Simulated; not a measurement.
# Ag/AlN/Au: conductance against the thickness of the layer, part 2 of 6

Wanted: T(E), the conductance and its decay constant for Ag/AlN/Au. The lower electrode is Ag fcc(001), the upper one Au fcc(001); the barrier is AlN rock salt(001) (non-polar). In the first transport cell, after relaxation, the nearest pair of electrode and barrier is Ag–N at 3.05 Å, at a slant, at the lower face and Au–Al at 3.11 Å, at a slant, at the upper one. All share a net of side 2.906 Å, which strains the lower electrode by -1.0 %, the upper one by -1.2 % and the barrier by +1.0 %, against typed lattice constants near PBE's. The first steps treat the bulk electrodes alone.

PBE DFT, plane waves, PAW files (the session's first sound run).

So far: The structure; Layer spacing of the electrode, electrode Ag fcc(001), k-mesh 12×12×8; Layer spacing of the electrode, electrode Au fcc(001), k-mesh 12×12×7.

## (4) Relaxation

System of this step: Ag/AlN/Au. The cell holds 16 atoms: 4 Ag, 4 N, 4 Al and 4 Au. Its edges and angles: a = 2.906 Å, b = 2.906 Å, c = 39.091 Å, α = 90.0°, β = 90.0°, γ = 90.0°. Vacuum lies along c.

The starting distances are typed guesses, too rough for a quantity that is exponential in distance. A short slab in vacuum serves: only the barrier and the layers next to it are taken over, and later cells can add or drop layers in the barrier's middle. The dipole correction removes the field that unlike faces would set up across the vacuum.

Contents of input.yaml:

```yaml
crystal:
  lattice:
    - [2.906, 0.0, 0.0]
    - [0.0, 2.906, 0.0]
    - [0.0, 0.0, 39.0911631968]
  atoms:
    - { symbol: Ag, position: [0.5, 0.5, 0.2046498325] }
    - { symbol: Ag, position: [0.0, 0.0, 0.2580916647] }
    - { symbol: Ag, position: [0.5, 0.5, 0.311533497] }
    - { symbol: Ag, position: [0.0, 0.0, 0.3649753292] }
    - { symbol: "N", position: [0.5, 0.0, 0.4234937033] }
    - { symbol: Al, position: [0.0, 0.5, 0.4234937033] }
    - { symbol: "N", position: [0.0, 0.5, 0.475196012] }
    - { symbol: Al, position: [0.5, 0.0, 0.475196012] }
    - { symbol: "N", position: [0.5, 0.0, 0.5268983206] }
    - { symbol: Al, position: [0.0, 0.5, 0.5268983206] }
    - { symbol: "N", position: [0.0, 0.5, 0.5786006293] }
    - { symbol: Al, position: [0.5, 0.0, 0.5786006293] }
    - { symbol: Au, position: [0.5, 0.5, 0.6343723494] }
    - { symbol: Au, position: [0.0, 0.0, 0.6880316221] }
    - { symbol: Au, position: [0.5, 0.5, 0.7416908948] }
    - { symbol: Au, position: [0.0, 0.0, 0.7953501675] }
kpoints:
  mp_grid: { grid: [8, 8, 1] }
scf:
  occupations: { method: fermi_dirac, width: 0.1 }
  max_iter: 150
hamiltonian:
  xc: pbe
efield:
  axis: 3
  dipole_correction: true
relax:
  f_tol: 0.04
  max_steps: 60
output:
  forces: true
```

Run with:

```
> dft run input.yaml --threads 4 --pin off --max-ram 10240MiB --backend cpu --events-out ev --progress --plain --runs-dir out
```

Numbers of over 12 decimals in the logs are rounded to 6 here.

Log:

```text
[...]
Crystal: 16 atoms, lattice volume = 330.118 Å³
Basis set: ecut = 420 eV, 6375 PW (Γ), exchange–correlation on 40×40×540 points (8 copies of the dense FFT grid, shifted against one another)
Bands: 111, of which v1, the nominal top of the filled ones, is band 92 counted from 1 (91 counted from 0)
Symmetry: 4 space group operations
[...]
k-points: 25 of 64
[...]
SCF iter   1: F=—  HF=-86651.793796 eV  |F-HF|=—  |Δ(HF+E_count)|=         —  Δρ=5.39e-3  dr2=4.15e0  ethr=1.77e-3  p=-0.025 e·Å  D=-1.39e-2 V/Å  ΔV_dip=0.54 eV  dr2_dipole=4.72e-1  V_vac-E_F(+/−)=4.52/3.97 eV  ⟨swp⟩=8.0  Hψ=11770  notcnv=0  defer=102
efield: sawtooth ramp at fractional position 0.9500 (placed from the atoms, in the widest stretch of the axis that holds none; the zero of the levels goes with the place), width 0.1000; the density the first Hamiltonian is built on has a dipole p = -0.025 e·Å; the dipole correction subtracts the counter field D = -1.39e-2 V/Å, which shifts the + side's vacuum level by +0.54 eV against the − side's; the planar-averaged density in the ramp window peaks in size at 3.8e-5 e/Å³
[...]
SCF iter   2: F=—  HF=-86651.732642 eV  |F-HF|=—  |Δ(HF+E_count)|=   6.12e-2  Δρ=4.40e-3  dr2=4.94e-1  ethr=1.77e-3  p=-0.040 e·Å  D=-2.20e-2 V/Å  ΔV_dip=0.86 eV  dr2_dipole=6.46e-2  V_vac-E_F(+/−)=5.12/4.27 eV  ⟨swp⟩=2.4  Hψ=3384  notcnv=0  defer=209
[...]
SCF iter   6: F=-86651.689223 eV  HF=-86651.689236 eV  |F-HF|=1.31e-5  |Δ(HF+E_count)|=   1.06e-5  Δρ=5.71e-5  dr2=1.55e-5  ethr=2.17e-8  p=-0.038 e·Å  D=-2.08e-2 V/Å  ΔV_dip=0.81 eV  dr2_dipole=7.37e-6  V_vac-E_F(+/−)=5.03/4.22 eV  ⟨swp⟩=3.2  Hψ=11567  notcnv=0
SCF 1 converged in 6 iterations: F = -86651.689223 eV  dr2 = 1.55e-5
[...]
relax step   1: F+E_penalty+E_count = -86651.68922269 eV  Δ(F+E_penalty+E_count) = +0.000e0 eV  max|allowed force component| = 1.645e0 eV/Å  Δτ_max = 0.0000 Å  (6 SCF iters, dr2 threshold 4.00e-5 eV, accepted)
[...]
SCF iter   1: F=—  HF=-86652.078851 eV  |F-HF|=—  |Δ(HF+E_count)|=         —  Δρ=7.68e-3  dr2=5.79e-1  ethr=3.24e-4  p=-0.038 e·Å  D=-2.08e-2 V/Å  ΔV_dip=0.81 eV  dr2_dipole=2.05e-2  V_vac-E_F(+/−)=5.06/4.25 eV  ⟨swp⟩=1.7  Hψ=10756  notcnv=0  defer=198
efield: sawtooth ramp at fractional position 0.9500 (handed on by an earlier solve), width 0.1000; the density the first Hamiltonian is built on has a dipole p = -0.038 e·Å; the dipole correction subtracts the counter field D = -2.08e-2 V/Å, which shifts the + side's vacuum level by +0.81 eV against the − side's; the planar-averaged density in the ramp window peaks in size at 1.9e-5 e/Å³
[...]
SCF iter   2: F=—  HF=-86652.060533 eV  |F-HF|=—  |Δ(HF+E_count)|=   1.83e-2  Δρ=4.93e-3  dr2=4.73e-1  ethr=3.15e-4  p=-0.035 e·Å  D=-1.91e-2 V/Å  ΔV_dip=0.75 eV  dr2_dipole=1.29e-3  V_vac-E_F(+/−)=4.91/4.16 eV  ⟨swp⟩=2.7  Hψ=4842  notcnv=0  defer=194
[...]
SCF iter   6: F=-86652.014458 eV  HF=-86652.014464 eV  |F-HF|=6.66e-6  |Δ(HF+E_count)|=   7.65e-6  Δρ=3.87e-5  dr2=9.19e-6  ethr=5.23e-8  p=-0.037 e·Å  D=-2.04e-2 V/Å  ΔV_dip=0.80 eV  dr2_dipole=4.54e-7  V_vac-E_F(+/−)=5.02/4.22 eV  ⟨swp⟩=5.0  Hψ=9945  notcnv=0
SCF 2 converged in 6 iterations: F = -86652.014458 eV  dr2 = 9.19e-6
relax step   2: F+E_penalty+E_count = -86652.01445755 eV  Δ(F+E_penalty+E_count) = -3.252e-1 eV  max|allowed force component| = 4.360e-1 eV/Å  Δτ_max = 0.1987 Å  (6 SCF iters, dr2 threshold 1.00e-4 eV, accepted)
[...]
SCF iter   7: F=-86652.126858 eV  HF=-86652.126859 eV  |F-HF|=3.68e-7  |Δ(HF+E_count)|=   1.07e-6  Δρ=1.40e-5  dr2=9.95e-7  ethr=6.46e-9  p=-0.038 e·Å  D=-2.09e-2 V/Å  ΔV_dip=0.82 eV  dr2_dipole=1.50e-8  V_vac-E_F(+/−)=5.03/4.21 eV  ⟨swp⟩=5.0  Hψ=9772  notcnv=0
SCF 3 converged in 7 iterations: F = -86652.126858 eV  dr2 = 9.95e-7
relax step   3: F+E_penalty+E_count = -86652.12685844 eV  Δ(F+E_penalty+E_count) = -1.124e-1 eV  max|allowed force component| = 4.275e-1 eV/Å  Δτ_max = 0.2000 Å  (7 SCF iters, dr2 threshold 1.19e-5 eV, accepted)
[...]
relax step   4: F+E_penalty+E_count = -86652.19002408 eV  Δ(F+E_penalty+E_count) = -6.317e-2 eV  max|allowed force component| = 1.505e-1 eV/Å  Δτ_max = 0.1948 Å  (7 SCF iters, dr2 threshold 1.28e-5 eV, accepted)
[...]
relax step   5: F+E_penalty+E_count = -86652.19534503 eV  Δ(F+E_penalty+E_count) = -5.321e-3 eV  max|allowed force component| = 7.382e-2 eV/Å  Δτ_max = 0.0804 Å  (7 SCF iters, dr2 threshold 2.81e-6 eV, accepted)
SCF iter   1: F=—  HF=-86652.197767 eV  |F-HF|=—  |Δ(HF+E_count)|=         —  Δρ=9.57e-4  dr2=4.28e-3  ethr=2.10e-5  p=-0.040 e·Å  D=-2.19e-2 V/Å  ΔV_dip=0.86 eV  dr2_dipole=1.20e-4  V_vac-E_F(+/−)=5.04/4.19 eV  ⟨swp⟩=3.0  Hψ=6104  notcnv=0  defer=213
[...]
SCF iter   7: F=-86652.196137 eV  HF=-86652.196137 eV  |F-HF|=1.38e-8  |Δ(HF+E_count)|=   1.74e-8  Δρ=2.06e-6  dr2=1.49e-8  ethr=5.43e-11  p=-0.040 e·Å  D=-2.21e-2 V/Å  ΔV_dip=0.86 eV  dr2_dipole=2.97e-10  V_vac-E_F(+/−)=5.04/4.18 eV  ⟨swp⟩=3.8  Hψ=11741  notcnv=0
[...]
SCF 6 converged in 7 iterations: F = -86652.196137 eV  dr2 = 1.49e-8
relax step   6: F+E_penalty+E_count = -86652.19613718 eV  Δ(F+E_penalty+E_count) = -7.921e-4 eV  max|allowed force component| = 3.455e-2 eV/Å  Δτ_max = 0.0213 Å  (7 SCF iters, accepted)
SCF converged after 7 iterations
Free energy (F): -86652.196137 eV
[...]
Internal energy: -86652.104664 eV  (E = F + TS)
E sigma→0 (E₀):  -86652.150400 eV
Entropy (-TS):   -0.091474 eV (-5.717 meV/atom)
Fermi energy:    8.538642 eV
Dipole field:    D = -0.022099 V/Å  (p = -0.040317 e·Å, saw-weighted, corrected)
Work function:   Φ+ = 5.0438 eV   Φ− = 4.1799 eV
Levels:          The Fermi level and band energies are counted from a zero that moves with the ramp; work functions are not
Vacuum region:   at the solve's end the planar-averaged density reaches 2.63e-5 e/Å³ inside the ramp window [0.9244, 0.0756] (bound 1e-5 e/Å³), and -1.50e-5 e/Å³ on another of its planes; by the running means of the window's planes the mean density over a ramp is at most 1.09e-5 e/Å³, which is held to the bound (the quickstart, § The vacuum guard, A window that rings)
[...]
--- Forces (eV/Å), atoms counted from 1 ---
  atom   1  Ag     0.00000000     0.00000000     0.00248220
  atom   2  Ag     0.00000000     0.00000000    -0.00183159
  atom   3  Ag     0.00000000     0.00000000    -0.00079042
  atom   4  Ag     0.00000000     0.00000000    -0.00071723
  atom   5  N      0.00000000     0.00000000     0.01704635
  atom   6  Al     0.00000000     0.00000000    -0.00675961
  atom   7  N      0.00000000     0.00000000     0.01540471
  atom   8  Al     0.00000000     0.00000000    -0.02010321
  atom   9  N      0.00000000     0.00000000     0.01428604
  atom  10  Al     0.00000000     0.00000000    -0.00956968
  atom  11  N      0.00000000     0.00000000     0.02290612
  atom  12  Al     0.00000000     0.00000000    -0.03455118
  atom  13  Au     0.00000000     0.00000000     0.00279854
  atom  14  Au     0.00000000     0.00000000    -0.00495349
  atom  15  Au     0.00000000     0.00000000     0.00588230
  atom  16  Au     0.00000000     0.00000000    -0.00147697
  max |Σ_I F_I| component: 5.29e-5 eV/Å
--- Relaxed structure (6 steps of the walk, 6 accepted, 0 SCFs on fresh bases) ---
  F+E_penalty+E_count = -86652.19613718 eV   max|allowed force component| = 3.455e-2 eV/Å
  atoms:
    - { symbol: Ag, position: [0.500000, 0.500000, 0.193309] }
    - { symbol: Ag, position: [0.0, 0.0, 0.245854] }
    - { symbol: Ag, position: [0.500000, 0.500000, 0.299804] }
    - { symbol: Ag, position: [0.0, 0.0, 0.352469] }
    - { symbol: N, position: [0.500000, 0.0, 0.421076] }
    - { symbol: Al, position: [0.0, 0.500000, 0.422511] }
    - { symbol: N, position: [0.0, 0.500000, 0.473583] }
    - { symbol: Al, position: [0.500000, 0.0, 0.474074] }
    - { symbol: N, position: [0.500000, 0.0, 0.525280] }
    - { symbol: Al, position: [0.0, 0.500000, 0.525944] }
    - { symbol: N, position: [0.0, 0.500000, 0.577393] }
    - { symbol: Al, position: [0.500000, 0.0, 0.577960] }
    - { symbol: Au, position: [0.500000, 0.500000, 0.648259] }
    - { symbol: Au, position: [0.0, 0.0, 0.702397] }
    - { symbol: Au, position: [0.500000, 0.500000, 0.756699] }
    - { symbol: Au, position: [0.0, 0.0, 0.810460] }
```

Wall time 2 min (4 threads of Arm Neoverse V1, shared host); peak memory 1.3 GiB.

The steps of the relaxation:

```
step  energy less that of the first step (eV)  largest force component (eV/Å)
   1                                   0.0000                          1.6455
   2                                  -0.3252                          0.4360
   3                                  -0.4376                          0.4275
   4                                  -0.5008                          0.1505
   5                                  -0.5061                          0.0738
   6                                  -0.5069                          0.0346
```

Forces are held to the 4 operations that the run works with; a distortion that breaks them can't arise in this run.

The atoms that moved most (Å):

```
atom     dx     dy      dz  length
Au16  0.000  0.000   0.591   0.591
Au15  0.000  0.000   0.587   0.587
Au14  0.000  0.000   0.562   0.562
Au13  0.000  0.000   0.543   0.543
 Ag4  0.000  0.000  -0.489   0.489
 Ag2  0.000  0.000  -0.478   0.478
 Ag3  0.000  0.000  -0.459   0.459
 Ag1  0.000  0.000  -0.443   0.443
```

This step gave:

| Item | Value |
| --- | --- |
| free energy | -86652.1961 eV |
| Fermi energy | 8.539 eV |

The largest force component on a free atom ends at 0.035 eV/Å. At one or more of this run's solves the program warned of density in the dipole ramp over its bound, where dipole, forces and levels can be off.

(Continued in part 3 of 6.)

[Logs are printed without paths, hosts, clocks, repeated set-up lines and the standing remarks that a program may print on its own settings, such as how far it seeks lower states.]

[Hosts, paths, dates, database ids (printed as entryN), source tags and the programs' standing remarks are cut or masked in the printed files.]
